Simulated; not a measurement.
Molecular dynamics on a 1×1×1 supercell (4 atoms) of BaCaTe₂ (ordering on rocksalt), relaxed with r2SCAN. Forces come from r2SCAN: a Langevin thermostat at fixed volume, 100 K, steps of 3 fs. Computed, non-magnetic; the trajectory is short and the cell small, so nothing here is a converged average. The structure comes from a prototype and may be hypothetical.

```yaml
crystal:
  lattice:
    - [2.3738739052, 1.370556738, 7.7790776195]
    - [-2.3738739052, 1.370556738, 7.7790776195]
    - [0.0, -2.7411134764, 7.7790776194]
  atoms:
    - { symbol: Ca, position: [1.0, 0.0, 0.0] }
    - { symbol: Ba, position: [0.5, 0.5, 0.5] }
    - { symbol: Te, position: [0.2584844462, 0.2584844462, 0.2584844462] }
    - { symbol: Te, position: [0.7415155538, 0.7415155538, 0.7415155538] }
kpoints:
  mp_grid: { grid: [4, 4, 4] }
hamiltonian:
  xc: r2scan
scf:
  occupations: { method: fermi_dirac, width: 0.02 }
md:
  ensemble: nvt_langevin
  temperature: 100
  timestep: 3.0
  n_steps: 20
  initial_velocities: maxwell_boltzmann
  seed: 5832
```

Command: `dft run input.yaml --threads 4 --pin off --max-ram 3686MiB --backend cpu --events-out ev --progress --plain --runs-dir out`. It took 3.9 min on 4 threads of Arm Neoverse N1, on a shared host, load about 0.9 per core; peak host memory 0.91 GiB.

```
step  t (fs)  T (K)  free energy F from step 0 (meV/atom)  kinetic energy (meV/atom)  largest force (eV/Å)
   0       0     75                                   0.0                        9.7                  0.00
   1       3     75                                   0.0                        9.8                  0.02
   2       6     86                                   0.1                       11.1                  0.05
   3       9     77                                   0.3                       10.0                  0.07
   4      12     81                                   0.5                       10.5                  0.10
   5      15     90                                   0.8                       11.7                  0.12
   6      18     74                                   1.1                        9.6                  0.14
   7      21     79                                   1.5                       10.2                  0.16
   8      24     81                                   2.0                       10.5                  0.18
   9      27     73                                   2.5                        9.5                  0.20
  10      30     66                                   3.0                        8.6                  0.22
  11      33     58                                   3.5                        7.5                  0.24
  12      36     39                                   4.0                        5.0                  0.26
  13      39     39                                   4.4                        5.1                  0.27
  14      42     38                                   4.8                        5.0                  0.29
  15      45     36                                   5.2                        4.7                  0.30
  16      48     31                                   5.5                        4.0                  0.31
  17      51     57                                   5.7                        7.3                  0.32
  18      54     56                                   5.9                        7.2                  0.32
  19      57     52                                   6.1                        6.7                  0.32
  20      60     43                                   6.2                        5.6                  0.33
```

The temperature starts at 75 K, is lowest at step 16 (31 K, 48 fs) and ends at 43 K. The thermostat hasn't had time to restore it. The atoms start on their lattice sites with kinetic energy alone, so much of it first passes into potential energy. The first value is 3/4 of the setting, since velocities are drawn without the motion of the centre of mass and T is counted over all atoms. By the last step the atoms have moved 0.06 Å in the root mean square, the drift of the whole cell taken out, 0.07 Å at most.

Positions (Å) and forces (eV/Å) at step 20:
```
Ca   2.349   1.442   7.760     0.072  -0.123   0.104
Ba   0.000  -0.042  11.654     0.026   0.181   0.106
Te   0.017  -0.011   6.021    -0.064   0.100   0.075
Te   0.005   0.062  17.359    -0.034  -0.157  -0.285
```
